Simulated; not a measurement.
Method: DFT PBE, scalar-relativistic, plane waves, PAW. All cells share a 420 eV cutoff and Γ-centred k meshes spaced at most about 0.3 Å⁻¹ (about 0.25 or finer for metals, 2π included). No spin polarisation.

All energies are static (0 K, no zero-point motion).

Two forms of Mg4S were relaxed alike.

A.

```yaml
crystal:
  lattice:
    - [3.64906, 0.00000, 0.00000]
    - [0.00000, 3.64906, 0.00000]
    - [0.00000, 0.00000, 8.37184]
  atoms:
    - { symbol: Mg, position: [0.00000, 0.00000, 0.00000] }
    - { symbol: Mg, position: [0.50000, 0.50000, 0.19415] }
    - { symbol: Mg, position: [0.50000, 0.50000, 0.80585] }
    - { symbol: Mg, position: [0.00000, 0.00000, 0.50000] }
    - { symbol: S, position: [0.50000, 0.50000, 0.50000] }
```

B.

```yaml
crystal:
  lattice:
    - [1.74800, 1.00921, 10.68633]
    - [-1.74800, 1.00921, 10.68633]
    - [0.00000, -2.01842, 10.68633]
  atoms:
    - { symbol: Mg, position: [0.61804, 0.61804, 0.61804] }
    - { symbol: Mg, position: [0.20648, 0.20648, 0.20648] }
    - { symbol: Mg, position: [0.79352, 0.79352, 0.79352] }
    - { symbol: Mg, position: [0.38196, 0.38196, 0.38196] }
    - { symbol: S, position: [0.00000, 0.00000, 0.00000] }
```

**Question.** Which would you expect to be lower, and how large is the difference?

**Answer.** B is lower, by 38 meV/atom. A has space group P4/mmm (No. 123), 22.3 Å³/atom and no gap on its mesh; B has space group R-3m (No. 166), 22.6 Å³/atom and no gap. In A, around Mg on a site of symmetry 4/mmm lie 8 Mg at 3.05 Å; around Mg on a site of symmetry 4mm lie 1 S at 2.56 Å and 4 Mg at 3.05 Å; S is surrounded by 6 Mg at 2.56–2.58 Å; 1 more site not described. In B, Mg on its first site has 3 S at 2.55 Å and 3 Mg at 3.22 Å; around Mg on its second site lie 6 Mg at 3.22–3.25 Å and 6 Mg at 3.50 Å; S has 6 Mg at 2.55 Å. Both come from invented guesses. The lowest form computed isn't among them: it has space group P-3m1 (No. 164), 22.5 Å³/atom and lies 41 meV/atom below the best shown.

Cells relaxed within their symmetry can be saddle points. Some candidate types were left out of the draw beforehand, so a known form may be missing.

B's advantage probably lies in the magnesium framework rather than in the Mg–S bonds. Sulfur has six magnesium neighbours at nearly the same distance in both forms, so its first shell hardly separates them. In B, sulfur sheets alternate with blocks of triangular, close-packed magnesium layers, much as in the metal itself, though the in-plane contacts of 3.50 Å are stretched to fit the sulfide layer. A instead joins a square, rocksalt-like MgS sheet to body-centred-like magnesium with contacts squeezed to 3.05 Å, a less favourable packing for this metal at ordinary pressure.

The missing gap follows from electron count: sulfide formation takes up only part of the magnesium valence charge, and the rest stays in metallic states. Both cells are thus best read as intergrowths of ionic sulfide and metal, not as a salt with an unusual magnesium valence. Since MgS is the familiar compound of this system, separation into MgS and magnesium is the likely fate of such a composition, and the ranking of these polymorphs doesn't test it.
